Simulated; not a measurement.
All numbers below come from an electronic-structure code, DFT PBE, scalar-relativistic, plane waves, PAW. All cells share a 420 eV cutoff and Γ-centred k meshes spaced at most about 0.3 Å⁻¹ (about 0.25 or finer for metals, 2π included). No spin polarisation.

These are static total energies at zero pressure.

Two forms of LiZr₃N₂ were relaxed alike.

A.

```
Li Zr N
1.0
     3.05991    0.00000    0.00000
     0.00000    3.05991    0.00000
     0.00000    0.00000    8.64356
Li Zr N
1 3 2
Direct
  0.00000 0.00000 0.00000
  0.50000 0.50000 0.18958
  0.50000 0.50000 0.50000
  0.50000 0.50000 0.81042
  0.00000 0.00000 0.30732
  0.00000 0.00000 0.69268
```

B.

```
Li Zr N
1.0
     3.03952   -5.60232    0.00000
     3.03952    5.60232    0.00000
     0.00000    0.00000    3.12873
Li Zr N
1 3 2
Direct
  0.50000 0.50000 0.00000
  0.25790 0.74210 0.00000
  0.74210 0.25790 0.00000
  0.00000 0.00000 0.50000
  0.00000 0.50000 0.50000
  0.50000 0.00000 0.50000
```

Question: Which is lower in energy, and by how much?

Answer: B is lower, by 231 meV/atom. A has space group P4/mmm (No. 123), 13.5 Å³/atom and no gap on its mesh; B has space group Cmmm (No. 65), 17.8 Å³/atom and no gap. Counting N atoms around Li and Zr (those within 1.25 times the shortest such distance or 1.15 times the sum of covalent radii, 1.27 where that leaves under three; the shortest distance is added where it exceeds 1.18 times the sum of covalent radii; a slash parts the counts of unlike sites), A has Li 2 from 2.7 Å, Zr 4/8 and B has Li 8 from 3.6 Å, Zr 4/4 from 3.2 Å. The lower one is the more open, so pressure narrows the difference. In A, Li has 2 N at 2.66 Å, 8 Zr at 2.71 Å and 4 Li at 3.06 Å; Zr on a site of symmetry 4mm has 4 N at 2.39 Å, 1 Zr at 2.68 Å, 4 Li at 2.71 Å, 4 Zr at 3.06 Å and 1 Zr at 3.28 Å; N has 4 Zr at 2.39 Å, 1 Li at 2.66 Å and 4 Zr at 2.73 Å; 1 more site not described. In B, Li is surrounded by 2 Zr at 2.71 Å, 2 Li at 3.13 Å, 4 Zr at 3.42 Å and 8 N at 3.55 Å; Zr on a site of symmetry m2m has 4 N at 2.18 Å, 1 Li at 2.71 Å and 6 Zr at 3.04–3.29 Å; N is surrounded by 4 Zr at 2.18 Å, 4 N at 3.04–3.13 Å, 2 Zr at 3.19 Å and 4 Li at 3.55 Å; 1 more site not described. Both come from invented guesses. The lowest form computed isn't among them: it has space group P6/mmm (No. 191), 15.9 Å³/atom and lies 253 meV/atom below the best shown.

Cells relaxed within their symmetry can be saddle points. Some structure types and database cells were kept out of the candidates from the start, so a known form may be missing.
